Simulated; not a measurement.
This P structure is the end of a relaxation. The cell was found from a structure generator's guess, not taken from experiment.

Level of theory: DFT PBE, scalar-relativistic, plane waves, PAW. Cutoff 420 eV, Γ-centred mesh, Gaussian smearing, no spin polarisation.

```yaml
crystal:
  lattice:
    - [1.74034, 1.00479, 3.06967]
    - [-1.74034, 1.00479, 3.06967]
    - [0.00000, -2.00957, 3.06967]
  atoms:
    - { symbol: P, position: [0.27064, 0.27064, 0.27064] }
    - { symbol: P, position: [0.72936, 0.72936, 0.72936] }
```

Energies count from the standard state of P at the same level. The references include black phosphorus.

Q: Find its symmetry and describe it.

A: R-3m (No. 166). Conventional cell: a = 3.481 Å, c = 9.209 Å. P is surrounded by 3 P at 2.32 Å and 3 P at 2.78 Å.

Q: How far does it lie from the standard state of P?

A: +0.04 eV/atom. So it is a metastable form at best.

Q: Is it a metal?

A: Yes, bands cross the Fermi level on the 18×18×18 mesh.

The last run used an 18×18×18 mesh for its 2-atom cell and Gaussian smearing of 0.10 eV. Weakly bound directions are ill-defined at this level, which has no dispersion term. The reference form of P is held partly by dispersion forces, which this level lacks. This cell was reached by moving the atoms of another relaxed cell at random and relaxing again, last within the group found; it had no such test of its own.

Wall time of the runs with 2 atoms in the input, where recorded: PBE single point, 0.82 s; PBE cell relaxation, 52 s. They ran on one thread of Arm Neoverse V1. Launch command: `dft run input.yaml --threads 1 --pin off --max-ram 2560MiB --backend cpu --events-out ev --progress --plain --runs-dir out`. The times give a sense of scale, and aren't a controlled comparison. The hosts were shared, so the times are rough. The program was a development build.
